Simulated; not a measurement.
# NaYO2: a single-point run

The task is a single-point run on NaYO2. The structure is shown as the input types it. The cell is built on a prototype (ordering on rocksalt) and needn't be the phase found in nature.

Program: an electronic-structure code. Level of theory: density functional or hybrid calculation with the settings of its input, plane waves (as first typed). These are calculated values, not measurements.

1 further run of the same task is left out (it didn't finish).

## Step 1: The starting structure

It takes space group R-3m (No. 166, trigonal). Conventional cell: a = 3.403 Å, b = 3.403 Å, c = 16.490 Å, α = 90.00°, β = 90.00°, γ = 120.00°. Na (site symmetry -3m) has 6 O at 2.52 Å as nearest neighbours. Y (site symmetry -3m) has 6 O at 2.29 Å as nearest neighbours. O (site symmetry 3m) is surrounded by 3 Y at 2.29 Å and 3 Na at 2.52 Å.

Coordinates:

```cif
data_structure
_symmetry_space_group_name_H-M 'P 1'
_symmetry_Int_Tables_number 1
_cell_length_a 5.8373
_cell_length_b 5.8373
_cell_length_c 5.8373
_cell_angle_alpha 33.893
_cell_angle_beta 33.893
_cell_angle_gamma 33.893
_cell_volume 55.12
loop_
_atom_site_label
_atom_site_type_symbol
_atom_site_fract_x
_atom_site_fract_y
_atom_site_fract_z
_atom_site_occupancy
Na1 Na 0.00000 0.00000 0.00000 1
Y1 Y 0.50000 0.50000 0.50000 1
O1 O 0.23761 0.23761 0.23761 1
O2 O 0.76239 0.76239 0.76239 1
```

## Step 2: The calculation

input.yaml reads:

```yaml
crystal:
  lattice:
    - [1.7014675654, 0.9823427569, 5.496746108]
    - [-1.7014675654, 0.9823427569, 5.496746108]
    - [0.0, -1.9646855138, 5.496746108]
  atoms:
    - { symbol: Na, position: [1.0, 0.0, 0.0] }
    - { symbol: "Y", position: [0.5, 0.5, 0.5] }
    - { symbol: O, position: [0.2376120463, 0.2376120463, 0.2376120463] }
    - { symbol: O, position: [0.7623879537, 0.7623879537, 0.7623879537] }
kpoints:
  mp_grid: { grid: [6, 6, 6] }
hamiltonian:
  xc: pbe
scf:
  occupations: { method: fixed }
  n_extra_bands: 5
  max_iter: 61
output:
  forces: true
  stress: true
  eigenvalues: true
basis:
  ecutrho_ratio: 2
```

Command:

```
$ dft run input.yaml --threads 4 --pin off --max-ram 3686MiB --backend cpu --events-out ev --progress --plain --runs-dir out
```

What happens when this is run?

This run ends as converged, with warnings (cutoff below recommended). Its log warns: «basis.ecutrho_ratio = 2 (ecutrho = 840 eV) is below the records' recommended 1680 eV»

In the input, basis.ecutrho_ratio is 2. The grid or cutoff for the density and potential is too coarse for the wavefunction basis: a density holds Fourier components up to twice the waves' wavevector.

The test: delete basis.ecutrho_ratio (the default then holds).

Time and hardware: of two timed runs behind this (inputs of 4 atoms), the shorter took 0.53 s of wall time and the longer 0.61 s, on 4 threads of Intel Xeon 6975P-C (Granite Rapids). Among them: PBE single point, 0.53 s. The hosts were shared, and the program was a development build.
